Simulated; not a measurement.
# MgSe (Pmmm): a series of runs

The runs below take MgSe through phonons, elastic constants, with LDA.

Program: an electronic-structure code. These are calculated values, not measurements. Logs are shortened: lines on timing, memory, paths and dates and some standing lists are left out, and cuts for length are marked.

**1. Starting point**

The structure is orthorhombic, space group Pmmm (No. 47). Conventional cell: a = 3.054 Å, b = 3.112 Å, c = 4.877 Å, α = 90.00°, β = 90.00°, γ = 90.00°. Mg (site symmetry mmm) is surrounded by 4 Se at 2.89 Å and 4 Mg at 3.05 to 3.11 Å. Around Se (site symmetry mmm) lie 4 Mg at 2.89 Å and 4 Se at 3.05 to 3.11 Å.

The cell was built by a generator and needn't be a form met in nature.

**2. Phonons, LDA**

File input.yaml:

```yaml
crystal:
  lattice:
    - [3.05410226, 0.0, 0.0]
    - [0.0, 3.1121116, 0.0]
    - [0.0, 0.0, 4.87711312]
  atoms:
    - { symbol: Mg, position: [0.0, 0.0, 0.0] }
    - { symbol: Se, position: [0.0, 0.5, 0.5] }
hamiltonian:
  xc: lda
  pseudopotentials: { kind: paw }
kpoints:
  mp_grid: { grid: [7, 7, 5] }
scf:
  occupations: { method: fermi_dirac, width: 0.05 }
phonons:
  method: dfpt
```

Potentials or basis: built-in PAW.

Started as:

```bash
> dft run input.yaml --threads 2 --pin off --max-ram 5632MiB --backend cpu --events-out ev --progress --plain --runs-dir out
```

Log:

```text
Warning: RAYON_NUM_THREADS=2 ignored (pool sized by the plan → 2); use --threads N
zone centre: on kpoints.mp_grid the ground state, and the responses unless they are solved on pairs of k-points, stand on 48 of the mesh's 245 k-points, reduced under 8 symmetry operations, with k and −k counted as one. Each operation leaves every solved displacement unchanged or reverses it
Engine: dft, x86_64-unknown-linux-gnu
Pseudopotentials: kind: paw
Pseudopotential: Mg, paw, valence charge 10, recommended cutoff 420 eV (normal), Mg.paw
Pseudopotential: Se, paw, valence charge 16, recommended cutoff 420 eV (normal), Se.paw
Functional definition: SPW92
  exchange = slater_x
  correlation = pw_c
Crystal: 2 atoms, lattice volume = 46.356 Å³
Basis set: ecut = 420 eV, 893 PW (Γ), exchange–correlation on 48×48×72 points (8 copies of the dense FFT grid, shifted against one another)
Bands: 17, of which v1, the nominal top of the filled ones, is band 13 counted from 1 (12 counted from 0)
Symmetry: 8 space group operations
k-points: 48 of 245
Non-local potential: Mg, projectors of the file, l = 0: 3, l = 1: 2, l = 2: 1
Non-local potential: Se, projectors of the file, l = 0: 2, l = 1: 2, l = 2: 3, l = 3: 1
PAW form: soft (Blöchl's): semilocal exchange-correlation on the pseudo side does not see the compensation charge
PAW frozen core: Mg, regenerated for the run's functional, and the local potential with it (the file was generated under x = pbe(κ = 0.804, μ = 0.2195149727645171), c = pbe(β = 0.06672455060314922))
PAW frozen core: Se, regenerated for the run's functional, and the local potential with it (the file was generated under x = pbe(κ = 0.804, μ = 0.2195149727645171), c = pbe(β = 0.06672455060314922))
PAW one-centre angular grid: Mg, 110 points (default); XC on 64 Gauss nodes
PAW one-centre angular grid: Se, 590 points (default); XC on 64 Gauss nodes
Initial density: superposition of atomic densities (neutral atoms: chi_scale 0, normalization atom), corrected by the library's trained network
Initial wavefunctions: pseudopotential atomic-orbital guess
Functional: x = slater, c = lda
SCF iter   1: F=—  HF=-7285.104431 eV  |F-HF|=—  |Δ(HF+E_count)|=         —  Δρ=7.67e-3  dr2=4.47e-2  ethr=1.77e-3  ⟨swp⟩=5.9  Hψ=3886  notcnv=0
preconditioner: auto → Kerker (q_TF=auto, 2.478 Å⁻¹)  [metal: Δε(μ)=0.012 eV  Ē_g=9.874 eV  σ=0.050 eV  W_gap=0.06  n_scr=14 (ndim 8)  ℏωp=15.4 eV  f_vac=0.000  D(μ)=1.07/eV (n_scr^D=4)]
SCF iter   2: F=—  HF=-7285.093570 eV  |F-HF|=—  |Δ(HF+E_count)|=   1.09e-2  Δρ=3.18e-3  dr2=9.21e-3  ethr=1.72e-4  ⟨swp⟩=2.0  Hψ=1353  notcnv=0
SCF iter   3: F=—  HF=-7285.091409 eV  |F-HF|=—  |Δ(HF+E_count)|=   2.16e-3  Δρ=9.10e-4  dr2=9.01e-4  ethr=3.54e-5  ⟨swp⟩=2.9  Hψ=1488  notcnv=0
SCF iter   4: F=—  HF=-7285.091237 eV  |F-HF|=—  |Δ(HF+E_count)|=   1.72e-4  Δρ=4.63e-4  dr2=1.51e-4  ethr=3.47e-6  ⟨swp⟩=2.1  Hψ=1391  notcnv=0
SCF iter   5: F=—  HF=-7285.091203 eV  |F-HF|=—  |Δ(HF+E_count)|=   3.40e-5  Δρ=1.59e-4  dr2=1.88e-5  ethr=5.80e-7  ⟨swp⟩=2.5  Hψ=1236  notcnv=0
SCF iter   6: F=—  HF=-7285.091198 eV  |F-HF|=—  |Δ(HF+E_count)|=   5.04e-6  Δρ=4.21e-5  dr2=9.97e-7  ethr=7.23e-8  ⟨swp⟩=2.0  Hψ=932  notcnv=0
SCF iter   7: F=—  HF=-7285.091200 eV  |F-HF|=—  |Δ(HF+E_count)|=   2.66e-6  Δρ=8.52e-6  dr2=4.64e-8  ethr=3.83e-9  ⟨swp⟩=2.2  Hψ=1184  notcnv=0
SCF iter   8: F=—  HF=-7285.091200 eV  |F-HF|=—  |Δ(HF+E_count)|=   2.60e-9  Δρ=2.29e-6  dr2=3.68e-9  ethr=1.79e-10  ⟨swp⟩=2.6  Hψ=1374  notcnv=0
SCF iter   9: F=—  HF=-7285.091200 eV  |F-HF|=—  |Δ(HF+E_count)|=  6.77e-10  Δρ=4.38e-7  dr2=1.26e-10  ethr=1.42e-11  ⟨swp⟩=2.1  Hψ=1388  notcnv=0
SCF iter  10: F=-7285.091200 eV  HF=-7285.091200 eV  |F-HF|=1.82e-12  |Δ(HF+E_count)|=  2.36e-11  Δρ=1.20e-7  dr2=7.73e-12  ethr=1.00e-12  ⟨swp⟩=4.3  Hψ=3913  notcnv=0
SCF 1 converged in 10 iterations: F = -7285.091200 eV  dr2 = 7.73e-12
DFPT response loops at Γ: preconditioner auto → Kerker (q_TF=auto, 2.478 Å⁻¹) (partly filled bands, converged f_vac=0.000); β = 1.00, the filter's whole step (`scf.mixing.beta` (0.50) is not read by the response loops under this deck's `scf.mixing.preconditioner`; to damp them name `kerker` or `kerker_dos`, under which they read `scf.mixing.beta`, and type it under 1.00, their step now; both keys bind the ground state too); Broyden in place of MSR1
SCF converged after 10 iterations
Free energy (F): -7285.091200 eV
Harris-Foulkes:  -7285.091200 eV  (|F-HF|=1.82e-12)
Internal energy: -7285.080345 eV  (E = F + TS)
E sigma→0 (E₀):  -7285.085773 eV
Entropy (-TS):   -0.010855 eV (-5.427 meV/atom)
Fermi energy:    7.285162 eV
--- Per-component energies (eV) ---
  E_band       = -747.726212
  E_kinetic    = 193.421747
  E_local      = -4040.178223  (includes V_loc(G=0)·N_el)
  E_nonlocal   = -491.630456
  E_hartree    = 1771.322848
  E_xc         = -131.460541
  E_vxc        = -134.683320  (∫ρ·V_xc dr)
  E_paw        = -2099.167996  (= ΣΔE_a)
  E_vpaw       = 182.698844  (= ΣTr[D̂ρ^β])
  E_aug_tail   = -0.000596  (compensation charges beyond the density's cutoff)
  E_ewald      = -2489.754969
  E_core_change = 2.367842  (= ΣΔE_core)
  E_smearing   = -0.010855  (= −TS)
  E_closure    = 0.000000  (closes the sum)
  Σ components = -7285.091200   (vs F -7285.091200, Δ=0.00e0)
--- Band table (eV; the first three rows and the last of 48) ---
  k-point 0: bands = ["-68.5964", "-40.8680", "-40.8615", "-40.8383", "-40.8362", "-40.8319", "-36.0383", "-36.0122", "-35.9971", "-7.0196", "2.6706", "3.8937", "7.7605", "8.2676", "13.1057", "14.6310", "15.8596"]
  k-point 1: bands = ["-68.5964", "-40.8680", "-40.8615", "-40.8383", "-40.8362", "-40.8319", "-36.0383", "-36.0122", "-35.9971", "-6.9775", "1.5234", "5.5908", "7.7806", "8.2901", "13.2950", "14.0876", "15.0902"]
  k-point 2: bands = ["-68.5964", "-40.8680", "-40.8615", "-40.8383", "-40.8362", "-40.8319", "-36.0383", "-36.0122", "-35.9971", "-6.9066", "0.6522", "7.8141", "7.9667", "8.3274", "11.6386", "14.3636", "15.1768"]
  k-point 47: bands = ["-68.5932", "-40.8637", "-40.8600", "-40.8425", "-40.8380", "-40.8227", "-36.0619", "-36.0309", "-35.9928", "-4.4833", "3.3680", "3.7035", "4.4617", "8.6375", "10.3179", "10.8623", "11.8351"]
--- Phonons (Γ-DFPT): 6 representative perturbations + reference, on 48 of 245 k-points (Σ response iterations 18) ---
  k mesh reduced under 8 symmetry operations, with k and −k counted as one. Each operation leaves every solved displacement unchanged or reverses it
  ASR residual: 6.122e-5 → 0.000e0 eV/Å²; symmetrization residual: 1.471e-6 eV/Å²
  ASR residual per site (eV/Å²): 6.09e-5 6.12e-5
  Γ frequencies (cm⁻¹): 0.00 0.00 0.00 33.01 84.45 101.59
  non-analytic LO–TO correction: not included (Born effective charges unavailable; polar crystals: no LO–TO splitting at Γ)
```

It took 4.7 s on 2 threads of AMD EPYC 9R45 (Zen 5), shared host; peak memory 0.46 GiB.

What came out:

```yaml
Free_energy: -7285.0912 eV
Band_gap_on_the_k_mesh: none (metal or under the smearing width)
Highest_phonon_frequency_at_Γ: 102 cm⁻¹
```

Phonon frequencies in cm⁻¹ (negative: imaginary):
| q point | frequencies |
| --- | --- |
| (0.000, 0.000, 0.000) | 0 0 0 33 84 102 |

Caveat: the PAW data sets come from PBE, with cores solved anew for the run's functional, which leaves a small shift of forces and pressure.

**3. Elastic constants, LDA**

input.yaml, as its differences from that of step 2:

```diff
@@ -15,3 +15,7 @@
   occupations: { method: fermi_dirac, width: 0.05 }
-phonons:
-  method: dfpt
+output:
+  forces: true
+  stress: true
+elastic:
+  mode: relaxed_ion
+  stencil: two_point
```

Potentials or basis: built-in PAW.

Started as:

```bash
> dft run input.yaml --threads 2 --pin off --max-ram 5632MiB --backend cpu --events-out ev --progress --plain --runs-dir out
```

Log:

```text
Warning: RAYON_NUM_THREADS=2 ignored (pool sized by the plan → 2); use --threads N
[... 7 set-up lines as earlier in the session ...]
Crystal: 2 atoms, lattice volume = 46.356 Å³
Basis set: ecut = 420 eV, 893 PW (Γ)
Bands: 17, of which v1, the nominal top of the filled ones, is band 13 counted from 1 (12 counted from 0)
[... 1 set-up line as earlier in the session ...]
Space group: Pmmm (ITA 47), of the structure as read, at distance tolerance 3.6e-5 Å
k-points: 48 of 245
[... 220 lines left out ...]
  strain η (Voigt 22):  stress-route row diagonal C_22 = 76.16 GPa, energy-path curvature d²(F+E_count+ΔE)/dδ²/Ω₀ = 75.99 GPa
         δ    σ_22 (GPa)             F (eV)   n_scf  n_hpsi   n_pw
    -2.000e-3      -0.3151       -7285.0910602       9   17707    914   relax 0 steps, max|allowed force component| 0.00e0 eV/Å
     2.000e-3      -0.0104       -7285.0912504       8   14445    920   relax 0 steps, max|allowed force component| 3.90e-29 eV/Å
  strain η (Voigt 33):  stress-route row diagonal C_33 = 30.55 GPa, energy-path curvature d²(F+E_count+ΔE)/dδ²/Ω₀ = 30.44 GPa
         δ    σ_33 (GPa)             F (eV)   n_scf  n_hpsi   n_pw
    -2.000e-3      10.2081       -7285.0971245      10   17673    914   relax 0 steps, max|allowed force component| 4.93e-32 eV/Å
     2.000e-3      10.3303       -7285.0852397       7   13546    919   relax 0 steps, max|allowed force component| 0.00e0 eV/Å
  strain η (Voigt 23):  stress-route row diagonal C_44 = 4.24 GPa, energy-path curvature d²(F+E_count+ΔE)/dδ²/Ω₀ = 1.57 GPa
         δ    σ_23 (GPa)             F (eV)   n_scf  n_hpsi   n_pw
    -2.000e-3      -0.0085       -7285.0911983       8   23563    916   relax 0 steps, max|allowed force component| 0.00e0 eV/Å
     2.000e-3       0.0085       -7285.0911983       6   18302    916   relax 0 steps, max|allowed force component| 0.00e0 eV/Å
  strain η (Voigt 13):  stress-route row diagonal C_55 = -8.06 GPa, energy-path curvature d²(F+E_count+ΔE)/dδ²/Ω₀ = -10.62 GPa
         δ    σ_13 (GPa)             F (eV)   n_scf  n_hpsi   n_pw
    -2.000e-3       0.0161       -7285.0912048       8   23786    917   relax 0 steps, max|allowed force component| 3.16e-30 eV/Å
     2.000e-3      -0.0161       -7285.0912048       7   18639    917   relax 0 steps, max|allowed force component| 0.00e0 eV/Å
  strain η (Voigt 12):  stress-route row diagonal C_66 = -9.18 GPa, energy-path curvature d²(F+E_count+ΔE)/dδ²/Ω₀ = -9.00 GPa
         δ    σ_12 (GPa)             F (eV)   n_scf  n_hpsi   n_pw
    -2.000e-3       0.0184       -7285.0912049       8   24894    917   relax 0 steps, max|allowed force component| 0.00e0 eV/Å
     2.000e-3      -0.0184       -7285.0912049       6   19891    917   relax 0 steps, max|allowed force component| 0.00e0 eV/Å
```

elastic_members.tsv:

```text
# convention: tension-positive GPa; Voigt order 11 22 33 23 13 12; engineering shear strains; stresses and constants hold the Pulay correction, whose part of sigma0, of c and of each member's stress the lines and columns named pulay_correction_..._gpa give (of c_energy it is that of c and, on the columns of strains 1 to 3, that of sigma0; of a layer's constants it is that of c in the plane, times a tenth of its plane spacing in ang); where a line pulay_correction_withheld stands none holds it
[... 22 lines left out ...]
5	2.0000000000e-3	-5.9262728762e-1	-1.6521442158e-1	1.0269711258e1	0.0000000000e0	0.0000000000e0	-1.8362884956e-2	-7.2850912049e3	-7.2850857784e3	6	19891	917	0	0.0000000000e0	0.0000000000e0	-1.6003987106e-2	-1.6263104069e-2	-1.5993457993e-2	-0.0000000000e0	-0.0000000000e0	-6.7794462176e-6	-1.3555979702e-7	0.0000000000e0
```

Run time: 8.2 s. Hardware: 2 threads of AMD EPYC 9R45 (Zen 5), shared host; peak memory 0.43 GiB.

Results:

| Property | Result |
| --- | --- |
| Free energy | -7285.0912 eV |
| Pressure | -3.2 GPa |
| Band gap on the k mesh | none (metal or under the smearing width) |
| Voigt bulk modulus | 39 GPa |

Stress tensor (GPa, compression positive):
```
  0.59   0.00   0.00
  0.00   0.17   0.00
  0.00   0.00 -10.27
```

Elastic tensor in Voigt notation (GPa, in the Cartesian axes of the cell as first typed):
```
35 -2 63  0  0  0
-3 76 54  0  0  0
52 44 31  0  0  0
 0  0  0  4  0  0
 0  0  0  0 -8  0
 0  0  0  0  0 -9
```

Caveat: the cell is more than 3 GPa from zero pressure, which shifts response properties; the elastic tensor has a negative eigenvalue, so either the cell is unstable as it stands or the mesh is too thin; the PAW data sets come from PBE, with cores solved anew for the run's functional, which leaves a small shift of forces and pressure.
